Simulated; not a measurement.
# YbO: a single-point run

The task is a single-point run on YbO. The structure is shown as the input types it.

Computed with an electronic-structure code (DFT PBE+U, scalar-relativistic, plane waves, PAW; settings changed, unless a step's input says otherwise).

4 further runs of the same task are left out: 1 that didn't finish, 3 set aside as unsound or not needed.

## (1) Starting point

It takes space group Fm-3m (No. 225, cubic). The conventional cell has a = 4.903 Å, b = 4.903 Å, c = 4.903 Å, α = 90.00°, β = 90.00°, γ = 90.00°. Around Yb (site symmetry m-3m) lie 6 O at 2.45 Å. O (site symmetry m-3m) is surrounded by 6 Yb at 2.45 Å.

Structure file:

```
Yb O
1.0
     0.00000    2.45173    2.45173
     2.45173    0.00000    2.45173
     2.45173    2.45173    0.00000
Yb O
1 1
Cartesian
  2.4517 2.4517 2.4517
  0.0000 0.0000 0.0000
```

## (2) The run

Input file input.yaml:

```yaml
crystal:
  lattice:
    - [0.0, 2.4517265736, 2.4517265736]
    - [2.4517265736, 0.0, 2.4517265736]
    - [2.4517265736, 2.4517265736, 0.0]
  atoms:
    - { symbol: Yb, position: [0.5, 0.5, 0.5], spin: 2.0 }
    - { symbol: O, position: [0.0, 0.0, 0.0] }
basis:
  ecutwfc: 420
kpoints:
  mp_grid: { grid: [12, 12, 12] }
hamiltonian:
  xc: pbe
  hubbard: { sites: [{ species: Yb, l: f, u_eff: 5.0 }] }
scf:
  occupations: { method: gaussian, width: 0.02 }
  max_iter: 75
output:
  forces: true
  eigenvalues: true
  stress: true
```

Launch:

```console
dft run input.yaml --threads 8 --pin off --max-ram 14336MiB --backend cpu --events-out ev --progress --plain --runs-dir out
```

The log of the run:

```text
Error: inconsistent input (magnetization.spin_polarized): false but per-atom `spin:`, `per_species`, `initial_magnetization`, `magnetic_field`, or `spin_locking` is set
```

Wall time 0.03 s (8 threads of Intel Xeon Platinum 8259CL at 2.50GHz (Skylake/Cascade Lake), shared host); peak memory 0.038 GiB.

## (3) Reading the log

The run ended at the input check. The line that matters: «inconsistent input (magnetization.spin_polarized): false but per-atom `spin:`, `per_species`, `initial_magnetization`, `magnetic_field`, or `spin_locking` is set»

Starting moments are given, but spin polarisation is off.

What to do: switch spin polarisation on, or remove the moments.

## (4) Results

| quantity | value |
| --- | --- |
| ending | refused |
| cause | moments without spin polarisation |

What this shows: The run has to be repeated with the input mended.
